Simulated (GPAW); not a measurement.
NiO:

```
Ni O
1.0
     2.50462    0.00000    0.00000
     0.00000    2.50462    0.00000
     0.00000    0.00000    2.50462
Ni O
1 1
Direct
  0.00000 0.00000 0.00000
  0.50000 0.50000 0.50000
```

Measurements of this composition are mostly on another form, of space group No. 225.

Base run:

```yaml
Program: GPAW 26.7.0
Functional: r2SCAN
Potentials_or_basis: GPAW PAW data sets (gpaw-data 1.2.1)
Cutoff: 800 eV
Basis: pw
k_mesh: 11 × 11 × 11
Occupations: fermi-dirac, width 0.05 eV
Spin: collinear spin, ferromagnetic start
Starting_moments: "[1.0, 0.0] μB"
Hubbard_terms: Ni d U = 4 eV
```

Its results: band gap on the k mesh none (metal or under the smearing width); pressure 31.9 GPa; net moment 2.00 μB per cell; site moments Ni +1.59; O +0.33 μB.

Problem. After a change of settings the same cell gave: band gap on the k mesh none (metal or under the smearing width); pressure 31.2 GPa; net moment 2.00 μB per cell; site moments Ni +1.60; O +0.32 μB. Which change was it?
A. hubbard terms from Ni d U = 4 eV to Ni d U = 3 eV
B. hubbard terms from Ni d U = 4 eV to Ni d U = 5 eV
C. hubbard terms from Ni d U = 4 eV to none

Solution. B.

Caveats: the stock nickel data set gives pressures a few GPa off other programs; the pressure on the cell as given is tens of GPa; the PAW data sets were made with another functional, which shifts forces and pressure a little; a cell with one magnetic atom can't hold antiferromagnetic order, which such compounds often take.

Not every run made on this cell is shown here.

Wall time of the runs with 2 atoms in the input: r2SCAN+U single point (7 runs), 3.3 to 3.7 min each; r2SCAN single point, 4 min. They ran on one thread of Arm Neoverse V1. The times give a sense of scale, and aren't a controlled comparison. The hosts were shared, so the times are rough.
